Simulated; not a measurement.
**What DFT gives for LuClO**

```xyz
6
Lattice="3.9845 0.0000 0.0000 0.0000 3.9845 0.0000 0.0000 0.0000 6.7454" Properties=species:S:1:pos:R:3 pbc="T T T"
Lu    0.0000    1.9922    1.2142
Lu    1.9922    0.0000    5.5312
O     0.0000    0.0000    0.0000
O     1.9922    1.9922    0.0000
Cl    0.0000    1.9922    4.3171
Cl    1.9922    0.0000    2.4283
```

Method: PBE, no spin polarisation; PAW, plane waves to 420 eV, 7×7×4 Γ-centred mesh, fermi-dirac occupations (width 0.1 eV), atoms fixed.

Q: Describe some of the short contacts.

A: Lu–O at 2.33 Å: least valence density 0.39 e/Å³ and ELF 0.18 there. Cl–Lu at 3.07 Å: least valence density 0.12 e/Å³ and ELF 0.07 there. Cl–O at 3.14 Å: least valence density 0.09 e/Å³ and ELF 0.06 there, a closed-shell (ionic or weak) contact. These are pseudo-fields; inside the PAW spheres they differ from the all-electron ones.

Q: Give the Bader charges.

A: Bader charges in e: Lu +2.16, Cl -0.79, O -1.36. In the mean Lu gives up most and O takes most.

Q: Metal or insulator? Give the gap.

A: The gap is 3.99 eV, indirect (the least direct gap found is 4.04 eV).

Q: Where is the largest force?

A: The largest is on Lu1 (and as large on other atoms): 2.44 eV/Å, components (0.00, 0.00, -2.44). It makes 59° with the line to a nearest neighbour, O3 at 2.33 Å.

Origin: a known structure type with other elements, at an estimated volume, so it need not be a known compound. Caveats: atoms or cell far from equilibrium.

Timing: the run behind this (6 atoms in its input) took 36 s of wall time on one thread (processor not recorded). The program was a development build.
